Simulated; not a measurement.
This Sn2GeTe4 structure is the end of a relaxation. The cell was found from a structure generator's guess, not taken from experiment.

All numbers below come from an electronic-structure code, DFT PBE, scalar-relativistic, plane waves, PAW. Cutoff 420 eV, Γ-centred mesh, Gaussian smearing, no spin polarisation.

```
CELL_PARAMETERS angstrom
4.16171 0.00000 0.00000
-2.08086 3.60415 0.00000
0.00000 0.00000 14.97251
ATOMIC_POSITIONS crystal
Sn 0.00000 0.00000 0.22374
Sn 0.00000 0.00000 0.77626
Ge 0.00000 0.00000 0.50000
Te 0.33333 0.66667 0.38903
Te 0.66667 0.33333 0.61097
Te 0.66667 0.33333 0.89184
Te 0.33333 0.66667 0.10816
```

Formation energies are uncorrected and refer to the elements' standard structures at the same level. The references include grey tin.

Q: Find its symmetry and describe it.

A: P-3m1 (No. 164). Conventional cell: a = 4.162 Å, c = 14.973 Å. Around Sn lie 3 Te at 2.96 Å and 3 Te at 3.45 Å; around Ge lie 6 Te at 2.92 Å; Te on its first site is surrounded by 3 Ge at 2.92 Å and 3 Sn at 3.45 Å; around Te on its second site lie 3 Sn at 2.96 Å.

Q: How far does it lie from the elements in energy?

A: −0.12 eV/atom.

Q: Is it a metal?

A: Yes, bands cross the Fermi level on the 12×12×2 mesh.

Q: From what recipe could a structure generator have reached it?

A: One such recipe: species swapped into a database cell of LiTa2S4 (P-3m1, No. 164). Other recipes can lead to the same cell.

The last run used a 12×12×2 mesh (in the run's order of axes) for its 7-atom cell and Gaussian smearing of 0.10 eV. Weakly bound directions are ill-defined at this level, which has no dispersion term. These runs have no spin–orbit coupling, which can matter for Te. The reference form of Te is held partly by dispersion forces, which this level lacks. Symmetry constrained the relaxation, so the result can be a saddle point. Another cell of the same search, in R-3m, lies 42 meV/atom lower, so this cell isn't the stable form at this level.

Time and hardware: 3 of the runs behind this (PBE cell relaxation; inputs of 7 atoms) took 52 s to 20 min of wall time each, on one thread of Intel Xeon at 2.7 GHz. Launch command: `dft run input.yaml --threads 1 --pin off --max-ram 2560MiB --backend cpu --events-out ev --progress --plain --runs-dir out`. The hosts were shared, so the times are rough. The program was a development build.
